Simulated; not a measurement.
Theory: DFT PBE, scalar-relativistic, plane waves, PAW. Settings: cutoff 420 eV, Γ-centred meshes spaced at most about 0.3 Å⁻¹, and about 0.25 Å⁻¹ or finer for metals (2π included), Gaussian smearing. No spin polarisation.

Each guess is relaxed in cell and atoms at zero pressure, on a coarse mesh first where it starts far from rest and then on a converged one. The steps can't lower the symmetry of the start, but it can rise. Energies are static (0 K, no zero-point motion).

Two unrelaxed guesses for Na2HgH4:

Guess 1.

Space group F-43m (No. 216). a = 7.760 Å, b = 7.760 Å, c = 7.760 Å, α = 90.00°, β = 90.00°, γ = 90.00°
```
atom  site  symmetry       x       y       z
  Na    4c      -43m  0.2500  0.2500  0.2500
  Na    4b      -43m  0.5000  0.0000  0.0000
  Hg    4d      -43m  0.2500  0.2500  0.7500
   H   16e       .3m  0.4387  0.0613  0.4387
```

Guess 2.

Space group P-42m (No. 111). a = 4.561 Å, b = 4.561 Å, c = 4.714 Å, α = 90.00°, β = 90.00°, γ = 90.00°
```json
{"atom": "Na", "site": "2f", "symmetry": "222.", "x": "0.0000", "y": "0.5000", "z": "0.5000"}
{"atom": "Hg", "site": "1a", "symmetry": "-42m", "x": "0.0000", "y": "0.0000", "z": "0.0000"}
{"atom": "H", "site": "4n", "symmetry": "..m", "x": "0.7377", "y": "0.7377", "z": "0.2448"}
```

Question: Do they relax into the same structure? If not, which is lower?

Answer: No. Guess 2 ends lower, by 0.68 eV/atom. Guess 1: F-43m at 16.7 Å³/atom → F-43m at 13.0 Å³/atom; Guess 2: P-42m at 14.0 Å³/atom → P-42m at 17.8 Å³/atom. Counting H atoms around Hg and Na (those within 1.25 times the shortest such distance or 1.15 times the sum of covalent radii; the shortest distance is added where it is long for a bond; a slash parts the counts of unlike sites), the end of guess 1 has Na 4/12 from 3.1 Å, Hg 12 from 2.9 Å and the end of guess 2 has Na 4, Hg 4. End of guess 1. Conventional cell: a = 7.143 Å. Na on its first site has 4 H at 2.18 Å and 4 Na at 3.09 Å; around Hg lie 12 H at 2.92 Å and 4 Na at 3.09 Å; around H lie 3 H at 1.50 Å, 1 Na at 2.18 Å, 3 Hg at 2.92 Å and 3 Na at 3.13 Å; 1 more site not described. End of guess 2. Conventional cell: a = 5.300 Å, c = 4.436 Å. Na is surrounded by 4 H at 2.27 Å; around Hg lie 4 H at 1.82 Å; H has 1 Hg at 1.82 Å and 2 Na at 2.27 Å.

Ends held by symmetry can be saddle points. These runs have no spin–orbit coupling, which can matter for Hg. With hydrogen, zero-point motion can shift such differences by 10 meV/atom or more.
